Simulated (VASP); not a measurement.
Runs of VASP 6.6.1 on Ge48H17Cl. The cell holds a slab with vacuum, 66 atoms: a = 11.316 Å, b = 11.316 Å, c = 23.742 Å, α = 90.00°, β = 90.00°, γ = 90.00°. The cell was built by a generator and needn't be a form met in nature.

| task | level | cell | gap on the mesh (eV) | largest force (eV/Å) |
| --- | --- | --- | --- | --- |
| single point | PBE | as given | 0.41 | 0.27 |
| relaxation of the atoms | PBE+D3(BJ) | atoms relaxed | 0.41 | - |
| single point | RPBE+D3(BJ) | as given | 0.45 | (a) |
| single point | RPBE | as given | 0.45 | 0.35 |

Alike in all rows: potentials or basis VASP PAW PBE potentials, release 64 (Ge_d, H, Cl); no spin polarisation; k mesh 1 × 1 × 1; cutoff (eV) 400; smearing gaussian 0.05 eV.

Question: Fill in the values left out.

Answer: (a) 0.52.

Caveats: the PAW data sets were made with another functional, which shifts forces and pressure a little (some runs).

A k mesh can miss the band edges, and the runs leave out spin-orbit coupling on Ge.

Run times: 4 timed runs behind this (inputs of 66 atoms) took 4 to 63 min of wall time each, on one NVIDIA H100 GPU, with one MPI rank of AMD EPYC 7R13 (Zen 3). The hosts and some GPUs were shared with other jobs.
